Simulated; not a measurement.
# The perfect armchair MoS2 nanoribbon (N = 5, bare edges), part 2 of 4

Aim: is the armchair MoS2 nanoribbon (N = 5, bare edges) a metal or a semiconductor?

DFT PBE, plane waves, PAW; relaxation of a wire's period (the session's first sound run).

So far. Step 2 (Relaxing the period): The cell's length comes to 5.444 Å with no moment.

**3. Bands of the perfect wire**

This step: DFT PBE, plane waves, PAW; channels and complex bands of a perfect wire.

At the relaxed period the Bloch states of the perfect wire are found at each energy: those that move forward count the open channels, and those that decay describe how a disturbance dies away inside the wire itself. An energy step of 0.035 eV is under the 0.039 eV that the program asks for its thermal average at 300 K.

input.yaml

```yaml
crystal:
  lattice:
    - [13.36, 0.0, 0.0]
    - [0.0, 10.12, 0.0]
    - [0.0, 0.0, 5.4439758386]
  atoms:
    - { symbol: Mo, position: [0.275221377, 0.5, 0.021808392] }
    - { symbol: Mo, position: [0.5, 0.5, 0.988362997] }
    - { symbol: Mo, position: [0.724778623, 0.5, 0.021808392] }
    - { symbol: S, position: [0.25518499, 0.653912728, 0.325597363] }
    - { symbol: S, position: [0.25518499, 0.346087272, 0.325597363] }
    - { symbol: S, position: [0.5, 0.648281373, 0.33512031] }
    - { symbol: S, position: [0.5, 0.351718627, 0.33512031] }
    - { symbol: S, position: [0.74481501, 0.653912728, 0.325597363] }
    - { symbol: S, position: [0.74481501, 0.346087272, 0.325597363] }
    - { symbol: Mo, position: [0.374134878, 0.5, 0.508371775] }
    - { symbol: Mo, position: [0.625865122, 0.5, 0.508371775] }
    - { symbol: S, position: [0.381363683, 0.658586447, 0.827994982] }
    - { symbol: S, position: [0.381363683, 0.341413553, 0.827994982] }
    - { symbol: S, position: [0.618636317, 0.658586447, 0.827994982] }
    - { symbol: S, position: [0.618636317, 0.341413553, 0.827994982] }
kpoints:
  mp_grid: { grid: [1, 1, 15] }
  band_path: { path: ["Γ", Z], npoints: 50 }
scf:
  occupations: { method: fermi_dirac, width: 0.05 }
hamiltonian:
  xc: pbe
output:
  transmission:
    e_range: [-2, 2]
    de: 0.035
    kmesh: [1, 1]
    reduced_basis: true
    leads: [[0, 0]]
  dos: { e_range: [-5, 4] }
  write_potential: true
  write_density: true
  volumetric_format: npy
  elf: true
```

On the command line:

```
$ dft run input.yaml --threads 8 --pin off --max-ram 16384MiB --backend cpu --events-out ev --progress --plain --runs-dir out
```

Numbers of over 12 decimals in the logs are rounded to 6 here.

Output:

```text
[...]
Crystal: 15 atoms, lattice volume = 736.043 Å³
Basis set: ecut = 420 eV, 14387 PW (Γ)
Bands: 80, of which v1, the nominal top of the filled ones, is band 65 counted from 1 (64 counted from 0)
Symmetry: 4 space group operations
[...]
k-points: 8 of 15 (time reversal used)
[...]
SCF iter   1: F=—  HF=-33806.329830 eV  |F-HF|=—  |Δ(HF+E_count)|=         —  Δρ=9.90e-3  dr2=9.99e-1  ethr=1.77e-3  ⟨swp⟩=7.9  Hψ=2841  notcnv=0  defer=8
[...]
SCF iter  10: F=-33806.221915 eV  HF=-33806.221915 eV  |F-HF|=1.78e-8  |Δ(HF+E_count)|=   2.44e-7  Δρ=1.84e-6  dr2=3.82e-8  ethr=7.69e-11  ⟨swp⟩=10.0  Hψ=1921  notcnv=0
SCF 1 converged in 10 iterations: F = -33806.221915 eV  dr2 = 3.82e-8
[...]
NSCF: frozen V_eff on 51 k-points
transmission: 7 of 42 steps passed
transmission: 14 of 42 steps passed
[...]
transmission: 42 of 42 steps passed
WARN: The output density's exchange-correlation potential varies sharply where the density is thin. Do not read a vacuum level from v_tot or v_xc, or from such a field of the output density. On a cell that repeats whose density bears no net charge and no dipole along the vacuum's axis use v_es (v_loc + v_h of the components); under efield.dipole_correction with no amplitude use v_es + v_field, which holds any externa [...]
Second SCF, for the conductance: iteration 1, dr2 3.346e-5 eV
Second SCF, for the conductance: iteration 2, dr2 8.113e-5 eV
Second SCF, for the conductance: iteration 3, dr2 1.256e-5 eV
Second SCF, for the conductance: iteration 4, dr2 2.957e-6 eV
Second SCF, for the conductance: iteration 5, dr2 1.106e-7 eV
Second SCF, for the conductance: iteration 6, dr2 9.138e-8 eV
transmission: 7 of 42 steps passed
transmission: 14 of 42 steps passed
[...]
transmission: 42 of 42 steps passed
SCF converged after 10 iterations
Free energy (F): -33806.221915 eV
[...]
Internal energy: -33806.215408 eV  (E = F + TS)
E sigma→0 (E₀):  -33806.218661 eV
Entropy (-TS):   -0.006507 eV (-0.434 meV/atom)
Fermi energy:    0.587325 eV
[...]
--- Band table (eV; the first three rows and the last of 8) ---
  k-point 0: bands = [... 61 lower, -0.0747, 0.1573, 0.2729, 0.3149, 0.8876, 0.9096, 0.9337, 1.0579, ... 11 higher]
  k-point 1: bands = [... 61 lower, -0.0691, 0.1603, 0.2734, 0.3040, 0.9031, 0.9180, 0.9460, 1.0601, ... 11 higher]
  k-point 2: bands = [... 61 lower, -0.0603, 0.1751, 0.2668, 0.2731, 0.8849, 0.9905, 1.0005, 1.0684, ... 11 higher]
  k-point 7: bands = [... 61 lower, -0.1162, 0.1732, 0.2885, 0.3045, 0.8650, 1.1377, 1.3586, 1.4285, ... 11 higher]
--- Transmission ---
  basis      : 1181 plane waves across, 7 finite elements along
  points     : 1, standing for a mesh of 1 x 1
  filling    : by a second SCF (6 iterations) under fermi_dirac of width 0.025852 eV on a mesh of 1 x 1 x 15, whose Fermi level is 0.580334 eV
  energies   : 115 from -2.000000 to 1.990000 eV about the Fermi level, 0.035000 eV apart; the leads are filled to 0.000000 eV, and channels, transmission and decay are at -0.005000 eV
  crystal 0  : S10Mo5, at the sites [0, 0], period 5.4440 Å: whole cells are its period
    offset         : up to 0.0000 Å between an atom of the period and one for which it stands
    filled         : 0.2 meV under the level at which it is neutral
    channels       : 0.000000e0 a spin
    conductance    : 8.5919e9 S/m² at 300 K; may be off by some 1.6 % by where its bands' edges are placed, 0.1 % from the distance to neutral
    slowest decay  : 0.1930 /Å at (0.0000, 0.0000)
```

The job ended after 11 min (8 threads of Intel Xeon Platinum 8559C (Emerald Rapids), shared host; peak memory 3.7 GiB; 48 min of CPU time).

In the SCF lines HF is the Harris–Foulkes energy and dr2 the Hartree energy of the density residual, in eV; the loop may stop once dr2 is under the threshold and the program's other checks hold. Hψ counts applications of the Hamiltonian.

This step gave:

```
energy at zero smearing                                         : -33806.2187 eV
channels at the energy nearest the Fermi level, one spin        : 0
conductance of the lead as this run defines it                  : 1.50e-4 G₀
slowest decay in the lead at the energy nearest the Fermi level : 0.193 Å⁻¹
band gap                                                        : 0.5239 eV
```

Table of open channels of the lead, one spin by energy, zero at the Fermi level:

energy (eV), open channels of the lead, one spin and a bar:
```
   -2.000       5.00 ##############################
   -1.790       2.00 ############
   -1.615       1.00 ######
   -1.405       3.00 ##################
   -1.195       2.00 ############
   -0.985       1.00 ######
   -0.810       1.00 ######
   -0.600       0.00 
   -0.390       2.00 ############
   -0.215       0.00 
   -0.005       0.00 
    0.205       0.00 
    0.415       2.00 ############
    0.590       2.00 ############
    0.800       1.00 ######
    1.010       2.00 ############
    1.185       2.00 ############
    1.395       1.00 ######
    1.605       0.00 
    1.815       2.00 ############
```

The slowest values at each energy, most degenerate partners merged, listed up to 1.5 1/Å. The Im kz of the slowest decaying states by energy, zero at the Fermi level:

```tsv
energy (eV)	decay 1 (Å⁻¹)	decay 2 (Å⁻¹)	decay 3 (Å⁻¹)	decay 4 (Å⁻¹)
-2.0000	0.200	0.223	0.237	0.266
-1.7550	0.0879	0.0985	0.117	0.154
-1.5100	0.0564	0.0886	0.137	0.181
-1.2650	0.216	0.233	0.252	0.274
-0.9850	0.135	0.158	0.190	0.244
-0.7400	0.189	0.194	0.196	0.218
-0.4950	0.150	0.187	0.193	0.198
-0.2500	0.119	0.129	0.164	0.170
-0.0050	0.193	0.215	0.232	0.252
0.2400	0.0987	0.110	0.171	0.269
0.4850	0.218	0.231	0.244	0.257
0.7650	0.154	0.247	0.272	0.286
1.0100	0.126	0.247	0.292	0.304
1.2550	0.212	0.265	0.314	0.331
1.5000	0.0410	0.210	0.254	0.256
1.7450	0.159	0.188	0.212	0.264
```

The electronic bands at the labelled points (eV, zero at the Fermi level):

```tsv
point	band 62	band 63	band 64	band 65	band 66	band 67	band 68	band 69
Γ	-0.66	-0.43	-0.31	-0.27	0.30	0.32	0.35	0.47
halfway	-0.66	-0.41	-0.35	-0.31	0.26	0.51	0.55	0.62
Z	-0.70	-0.41	-0.30	-0.28	0.28	0.55	0.78	0.84
```

ELF in the cb plane at fractional x = 0.374, with atoms of Mo and S within 0.2 Å of it. It is the smooth field of the valence electrons, not physical close to the nuclei.

Ten even steps from '_' (0.00) to '@' (0.93), each cell a mean:
```
______________________________
______________________________
______________________..::::..
____________________::==++++--
::________________..++##%%%%**
++________________--##@@@@@@%%
**..____________..++%%@@@@@@@@
##::______......::**%%**::==%%
##::____........::**%%**..--%%
++::........::----==##%%####%%
==--::::..::**####++--++++++++
--======::==##++++##--..::::::
--------::--##**##**----------
==::::::....==****==++######**
**::..........::::++%%##==**%%
##::____........::**%%++__::##
##::______....__..++%%%%**##%%
**..______________==%%@@@@@@@@
==________________::**%%@@@@%%
..__________________--**####++
____________________..--==--::
________________________....__
______________________________
______________________________
```
Columns run along c (5.4 Å), rows up along b (10.1 Å). Atoms in or near the plane, at fractional coordinates: Mo at (0.51, 0.50), S at (0.83, 0.66), S at (0.83, 0.34).

Valence density in the cb plane at fractional x = 0.374, with atoms of Mo and S within 0.2 Å of it. It is the smooth field of the valence electrons, not physical close to the nuclei.

Ten steps, logarithmic in the rise over the least value, from '0' (0.0 e/Å³) to '9' (6.4 e/Å³), each cell a mean:
```
000000000000000
000000000000000
000000000000000
000000000000000
000000000011211
100000000123443
311111111245665
421112222356555
421222233456556
422223455556665
332235798754444
333336999853333
333236899854333
332224677655554
422223344456665
421122222456456
321111112356665
210011101235554
100000000012332
000000000000110
000000000000000
000000000000000
000000000000000
000000000000000
```
Columns run along c (5.4 Å), rows up along b (10.1 Å). Atoms in or near the plane, at fractional coordinates: Mo at (0.51, 0.50), S at (0.83, 0.66), S at (0.83, 0.34).

Electrostatic potential energy in the cb plane at fractional x = 0.374, with atoms of Mo and S within 0.2 Å of it. With pseudopotentials it is smooth inside the atoms' cores, unlike the true potential.

Ten even steps from '0' (-41 eV) to '9' (6 eV), each cell a mean:
```
999999999999999
999999999999999
999999999999999
999999999999999
999999999999999
999999999998889
899999999974236
899999999851212
899999888851113
899998655674236
889985100267778
889973000048888
889984000058888
899987311476567
899998877762114
799999999841212
899999999861114
999999999986568
999999999999999
999999999999999
999999999999999
999999999999999
999999999999999
999999999999999
```
Columns run along c (5.4 Å; values clipped at the 3rd and 97th percentile), rows up along b (10.1 Å). Atoms in or near the plane, at fractional coordinates: Mo at (0.51, 0.50), S at (0.83, 0.66), S at (0.83, 0.34).

By hand: the program gives 8.5919 × 10^9 S/m² over the cell's cross-section of 135.20 Å² = 1.352 × 10^-18 m², so one cell conducts 1.162 × 10^-8 S. Divided by G0 = 2e²/h = 7.748 × 10^-5 S this is 1.5e-4 G0, a resistance of 86084 kΩ.

At the computed energy nearest the Fermi level there are 0 channels a spin, and the thermal average gives 1.5e-4 G₀; the gap is 0.52 eV.

**4. Levels at the same atoms, level LDA, cutoff 420 eV**

This step: DFT LDA, plane waves, PAW; bands of a perfect wire at the PBE geometry.

The atoms stay at the PBE geometry and the functional changes. At fixed atoms LDA and the gradient-corrected functionals usually give like bands; this run checks that. Against the first PBE run of this kind, the mesh along the wire has 12 points against 15.

Changes to input.yaml since step 3:

```diff
@@ -22,3 +22,3 @@
 kpoints:
-  mp_grid: { grid: [1, 1, 15] }
+  mp_grid: { grid: [1, 1, 12] }
   band_path: { path: ["Γ", Z], npoints: 50 }
@@ -27,14 +27,2 @@
 hamiltonian:
-  xc: pbe
-output:
-  transmission:
-    e_range: [-2, 2]
-    de: 0.035
-    kmesh: [1, 1]
-    reduced_basis: true
-    leads: [[0, 0]]
-  dos: { e_range: [-5, 4] }
-  write_potential: true
-  write_density: true
-  volumetric_format: npy
-  elf: true
+  xc: lda
```

Output:

```text
[...]
Crystal: 15 atoms, lattice volume = 736.043 Å³
Basis set: ecut = 420 eV, 14387 PW (Γ)
Bands: 80, of which v1, the nominal top of the filled ones, is band 65 counted from 1 (64 counted from 0)
Symmetry: 4 space group operations
[...]
k-points: 7 of 12 (time reversal used)
[...]
SCF iter   1: F=—  HF=-32914.341721 eV  |F-HF|=—  |Δ(HF+E_count)|=         —  Δρ=9.74e-3  dr2=8.25e-1  ethr=1.77e-3  ⟨swp⟩=7.9  Hψ=2471  notcnv=0  defer=8
[...]
SCF iter  10: F=-32914.210767 eV  HF=-32914.210767 eV  |F-HF|=5.73e-9  |Δ(HF+E_count)|=   1.46e-7  Δρ=1.48e-6  dr2=2.54e-8  ethr=7.69e-11  ⟨swp⟩=9.4  Hψ=1392  notcnv=0
SCF 1 converged in 10 iterations: F = -32914.210767 eV  dr2 = 2.54e-8
[...]
SCF converged after 10 iterations
Free energy (F): -32914.210767 eV
[...]
Internal energy: -32914.199448 eV  (E = F + TS)
E sigma→0 (E₀):  -32914.205107 eV
Entropy (-TS):   -0.011320 eV (-0.755 meV/atom)
Fermi energy:    0.346117 eV
[...]
--- Band table (eV; the first three rows and the last of 7) ---
  k-point 0: bands = [... 61 lower, -0.2821, -0.0481, 0.0612, 0.0985, 0.6210, 0.6492, 0.6661, 0.7933, ... 11 higher]
  k-point 1: bands = [... 61 lower, -0.2730, -0.0433, 0.0612, 0.0827, 0.6375, 0.6696, 0.6863, 0.7951, ... 11 higher]
  k-point 2: bands = [... 61 lower, -0.2641, -0.0154, 0.0268, 0.0591, 0.6060, 0.7623, 0.7944, 0.8062, ... 11 higher]
  k-point 6: bands = [... 61 lower, -0.3281, -0.0381, 0.0754, 0.1080, 0.5867, 0.8706, 1.1155, 1.1943, ... 11 higher]
```

Run time: 13 s. Hardware: 8 threads; peak memory 3.6 GiB.

This step gave:

- energy at zero smearing: -32914.2051 eV
- band gap: 0.4510 eV

Electronic bands along the path, in eV, zero at the Fermi level:

```tsv
point	band 62	band 63	band 64	band 65	band 66	band 67	band 68	band 69
Γ	-0.63	-0.39	-0.28	-0.25	0.27	0.30	0.32	0.45
halfway	-0.62	-0.38	-0.31	-0.29	0.23	0.49	0.53	0.61
Z	-0.67	-0.38	-0.27	-0.24	0.24	0.52	0.77	0.85
```

The gap is 0.451 eV, against 0.524 eV under PBE at the relaxed period.

**5. Levels at the same atoms, level PBEsol, cutoff 420 eV**

This step: DFT PBEsol, plane waves, PAW; bands of a perfect wire at the PBE geometry.

The atoms stay at the PBE geometry and the functional changes. At fixed atoms LDA and the gradient-corrected functionals usually give like bands; this run checks that. Against the first PBE run of this kind, the mesh along the wire has 12 points against 15.

Changes to input.yaml since step 4:

```diff
@@ -27,2 +27,2 @@
 hamiltonian:
-  xc: lda
+  xc: pbesol
```

Output:

```text
[...]
Crystal: 15 atoms, lattice volume = 736.043 Å³
Basis set: ecut = 420 eV, 14387 PW (Γ)
Bands: 80, of which v1, the nominal top of the filled ones, is band 65 counted from 1 (64 counted from 0)
Symmetry: 4 space group operations
[...]
k-points: 7 of 12 (time reversal used)
[...]
--- Band table (eV; the first three rows and the last of 7) ---
  k-point 0: bands = [... 61 lower, -0.1109, 0.1238, 0.2320, 0.2778, 0.8373, 0.8487, 0.8786, 0.9968, ... 11 higher]
  k-point 1: bands = [... 61 lower, -0.1026, 0.1286, 0.2320, 0.2595, 0.8381, 0.8856, 0.9002, 1.0000, ... 11 higher]
  k-point 2: bands = [... 61 lower, -0.0950, 0.1557, 0.2002, 0.2298, 0.8100, 0.9770, 1.0097, 1.0138, ... 11 higher]
  k-point 6: bands = [... 61 lower, -0.1574, 0.1309, 0.2433, 0.2749, 0.8003, 1.0772, 1.3300, 1.3842, ... 11 higher]
[key lines of the parts left out:]
SCF converged after 10 iterations
Free energy (F): -33341.781126 eV
Fermi energy:    0.536453 eV
```

Elapsed: 14 s, on 8 threads; peak memory 3.6 GiB.

The gap is 0.494 eV, against 0.524 eV under PBE at the relaxed period.

**6. Another level of theory, level r2SCAN, cutoff 500 eV**

This step: DFT r2SCAN, plane waves, PAW; bands of a perfect wire at the PBE geometry.

The atoms stay at the PBE geometry and the functional changes. r2SCAN also reads the kinetic-energy density; it often gives larger moments and wider gaps than PBE, at a higher cost. Against the first PBE run of this kind, the cutoff is 500 eV against 420 and the mesh along the wire has 12 points against 15.

Changes to input.yaml since step 5:

```diff
@@ -27,2 +27,2 @@
 hamiltonian:
-  xc: pbesol
+  xc: r2scan
```

Output:

```text
[...]
Crystal: 15 atoms, lattice volume = 736.043 Å³
Basis set: ecut = 500 eV, 18651 PW (Γ), exchange–correlation on 400×300×160 points (64 copies of the dense FFT grid, shifted against one another)
Bands: 80, of which v1, the nominal top of the filled ones, is band 65 counted from 1 (64 counted from 0)
Symmetry: 4 space group operations
[...]
k-points: 7 of 12 (time reversal used)
[...]
--- Band table (eV; the first three rows and the last of 7) ---
  k-point 0: bands = [... 61 lower, -0.2645, -0.0266, 0.0886, 0.1339, 0.8743, 0.9134, 0.9142, 1.0739, ... 11 higher]
  k-point 1: bands = [... 61 lower, -0.2576, -0.0204, 0.0903, 0.1138, 0.9049, 0.9194, 0.9336, 1.0796, ... 11 higher]
  k-point 2: bands = [... 61 lower, -0.2512, 0.0064, 0.0554, 0.0920, 0.8835, 1.0015, 1.0371, 1.0983, ... 11 higher]
  k-point 6: bands = [... 61 lower, -0.3025, -0.0009, 0.1160, 0.1200, 0.8916, 1.1648, 1.3279, 1.3733, ... 11 higher]
[key lines of the parts left out:]
SCF converged after 12 iterations
Free energy (F): -33902.242444 eV
Fermi energy:    0.502971 eV
```

Run time: 25 s. Hardware: 8 threads; peak memory 5.3 GiB; 3.3 min of CPU time.

The gap is 0.728 eV, against 0.524 eV under PBE at the relaxed period.

**7. The series together**

Times are for 8 threads of Intel Xeon Platinum 8559C (Emerald Rapids), shared host. The series side by side:

```tsv
no.	level	band gap (eV)	time	memory (GiB)
1	LDA	0.4510	13 s	3.6
2	PBEsol	0.4937	14 s	3.6
3	r2SCAN	0.7276	25 s	5.3
```

(Continued in part 3 of 4.)

[Logs are printed without paths, hosts, clocks, repeated set-up lines and the standing remarks that a program may print on its own settings, such as how far it seeks lower states.]

[Hosts, paths, dates, database ids (printed as entryN), source tags and the programs' standing remarks are cut or masked in the printed files.]
